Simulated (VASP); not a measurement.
PdAu:

```
Pd Au
1.0
     3.05111    0.00000    0.00000
    -1.52556    2.64234    0.00000
     0.00000    0.00000    4.57502
Pd Au
1 1
Direct
  0.00000 0.00000 0.50000
  0.66667 0.33333 0.00000
```

The cell was built by a generator and needn't be a form met in nature.

| Property | Result |
| --- | --- |
| Program | VASP 6.6.1 |
| Task | relaxation of cell and atoms |
| Functional | LDA |
| Potentials or basis | VASP PAW LDA potentials, release 64 (Pd, Au) |
| Cutoff | 600 eV |
| k mesh | 10 × 10 × 6 |
| Occupations | fermi-dirac, width 0.05 eV |
| Spin | no spin polarisation |

At the start: pressure -21.3 GPa; volume 18.44 Å³/atom.

Question: How do energy, volume and symmetry change on relaxing?

Answer: Over 9 steps the energy falls by 278.3 meV/atom and the volume is 15.42 Å³/atom (-16.4 %); space group P-6m2 (No. 187, to 0.05 Å).

Step by step:
```
step  energy change (eV)  largest force (eV/Å)  pressure (GPa)  volume (Å³)
   1              0.0000                0.0000          -21.26        36.88
   2              0.5469                0.0000           72.86        25.30
   3             -0.4772                0.0000           -1.11        31.26
   4             -0.4784                0.0000           -0.01        31.09
   5             -0.4785                0.0000            0.71        30.98
   6             -0.5410                0.0000            1.72        30.63
   7             -0.5520                0.0000            3.19        30.38
   8             -0.5417                0.0000           -5.21        31.68
   9             -0.5566                0.0000           -0.03        30.84
```

Final structure:
```
CELL_PARAMETERS angstrom
2.77875 0.00000 0.00000
-1.38937 2.40647 0.00000
0.00000 0.00000 4.61197
ATOMIC_POSITIONS crystal
Pd 0.00000 0.00000 0.50000
Au 0.66667 0.33333 0.00000
```

Caveat: the volume moved by over 15 % at a fixed basis, so the end points are rough.

Cost: the LDA cell relaxation behind this (2 atoms in its input) took 2 min of wall time on one MPI rank of Intel Xeon Platinum 8559C (Emerald Rapids). The command was `mpirun -np 1 vasp_std > vasp.out`. The host was shared with other jobs, which can slow a run.
